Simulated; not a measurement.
**Gradients around a point defect in Si3N4 with Ge replacing Si**

Defect: Ge replacing Si, neutral cell, 42 atoms; a supercell of Si3N4 (space group P6_3/m) built from an entry of the Crystallography Open Database (COD; perhaps a calculated or model structure), with the ions relaxed around the defect (PBE).

```cif
data_Si17GeN24
_symmetry_space_group_name_H-M 'Pm'
_symmetry_Int_Tables_number 6
_cell_length_a 7.6044
_cell_length_b 8.7189
_cell_length_c 7.6044
_cell_angle_alpha 90.000
_cell_angle_beta 120.000
_cell_angle_gamma 90.000
loop_
_atom_site_label
_atom_site_type_symbol
_atom_site_symmetry_multiplicity
_atom_site_Wyckoff_symbol
_atom_site_fract_x
_atom_site_fract_y
_atom_site_fract_z
Ge Ge 1 b 0.4082 0.5000 0.2370
Si2 Si 2 c 0.4047 0.1639 0.2315
Si4 Si 2 c 0.1721 0.3313 0.4081
Si5 Si 1 a 0.1716 0.0000 0.4061
Si7 Si 1 b 0.7723 0.5000 0.1727
Si8 Si 2 c 0.7656 0.1666 0.1729
Si10 Si 2 c 0.5937 0.3330 0.7664
Si11 Si 1 a 0.5935 0.0000 0.7670
Si13 Si 1 b 0.8315 0.5000 0.5980
Si14 Si 2 c 0.8257 0.1663 0.5931
Si16 Si 2 c 0.2328 0.3320 0.8254
Si17 Si 1 a 0.2322 0.0000 0.8252
N19 N 1 b 0.2980 0.5000 0.9618
N20 N 2 c 0.3016 0.1660 0.9701
N22 N 2 c 0.3260 0.3242 0.3029
N23 N 1 a 0.3258 0.0000 0.2982
N25 N 1 b 0.0335 0.5000 0.3289
N26 N 2 c 0.0266 0.1659 0.3320
N28 N 2 c 0.7013 0.3334 0.0287
N29 N 1 a 0.6990 0.0000 0.0289
N31 N 1 b 0.6688 0.5000 0.6968
N32 N 2 c 0.6705 0.1663 0.6998
N34 N 2 c 0.9714 0.3319 0.6721
N35 N 1 a 0.9701 0.0000 0.6700
N37 N 1 b 0.6812 0.5000 0.3387
N38 N 2 c 0.6648 0.1666 0.3326
N40 N 2 c 0.3338 0.3323 0.6669
N41 N 1 a 0.3330 0.0000 0.6658
```

One atom of each set is listed; the run and its k-mesh use a cell of 42 atoms with edges of 7.60, 7.60, 8.72 Å.

Method: Kohn–Sham DFT, r2SCAN, plane waves and PAW, scalar-relativistic, 500 eV cutoff, Γ-centred 3×3×2 k-points, Fermi–Dirac smearing 0.01 eV.

C_Q = eQV_zz/h, which is 24.18 MHz for Q = 1 b and V_zz = 10²¹ V/m²; η = (V_xx − V_yy)/V_zz.

Moments used: Q(73Ge) = -196.0 mb; Q(14N) = 20.44 mb. A dash for C_Q marks nuclei without such a moment.

The last gradient column comes from a run on the pure host: its own cell of 14 atoms at the same lattice, r2SCAN, 4×4×10 k-points, ions relaxed with PBE. Small differences can come from the two k-meshes.

Task: What gradients do the nuclei at and around the defect feel?

Result: The run is not spin-polarised.

```csv
site,atoms alike,distance (Å),to the next image (Å),V_zz (10²¹ V/m²),η,C_Q (MHz),V_zz (η) in the pure host
Ge,1,0.00,7.60,3.02,0.35,-14.3,Si 0.97 (0.40)
N37,1,1.82,5.95,-5.93,0.39,-2.93,-4.96 (0.00)
N22,2,1.82,6.91,-5.68,0.49,-2.81,-4.92 (0.08)
N19,1,1.82,5.98,-5.67,0.25,-2.80,-4.92 (0.08)
Si2,2,2.93,5.79,0.95,0.48,–,0.97 (0.40)
Si13,1,3.01,4.64,1.32,0.08,–,0.97 (0.40)
N31,1,3.04,5.04,-4.77,0.08,-2.36,-4.92 (0.08)
Si7,1,3.04,4.61,0.87,0.54,–,0.97 (0.40)
Si4,2,3.07,5.48,0.97,0.47,–,0.97 (0.40)
Si11,1,5.62,5.62,0.97,0.35,–,0.97 (0.40)
N35,1,5.83,5.83,-4.94,0.05,-2.44,-4.92 (0.08)
```

The nearest sites are listed, then the nearest (where missing) and the farthest of each element: 11 of 28 sites, with |V_zz| up to 4.97 on the others.

Against the pure host, among the host's own atoms, the gradient tensor moves most on N22 at 1.82 Å, by 1.71 along its most changed direction (V_zz from -4.92 to -5.68); on N35, the farthest listed (5.83 Å), it moves by 0.12.

The impurity has 4 N at 1.82 Å.

The defect repeats with the cell of 42 atoms, so it feels its images. Si11 and N35 lie about as near to a second image as to the first, so V_zz and η there (zeros too) aren't those beside a lone defect. The relaxation keeps the site symmetry m of the start, so the impurity can move only within its mirror plane; a start off the site could end lower.

Timing: of two timed runs behind this (inputs of 14 to 42 atoms), the shorter took 18 s of wall time and the longer 4.3 min, on 1 to 4 threads of Arm Neoverse N1 or Arm Neoverse V1. Launch command of the longer: `dft run input.yaml --threads 1 --pin off --max-ram 3072MiB --backend cpu --events-out ev --progress --plain --runs-dir out`. The machines were shared, and the program was a development build.
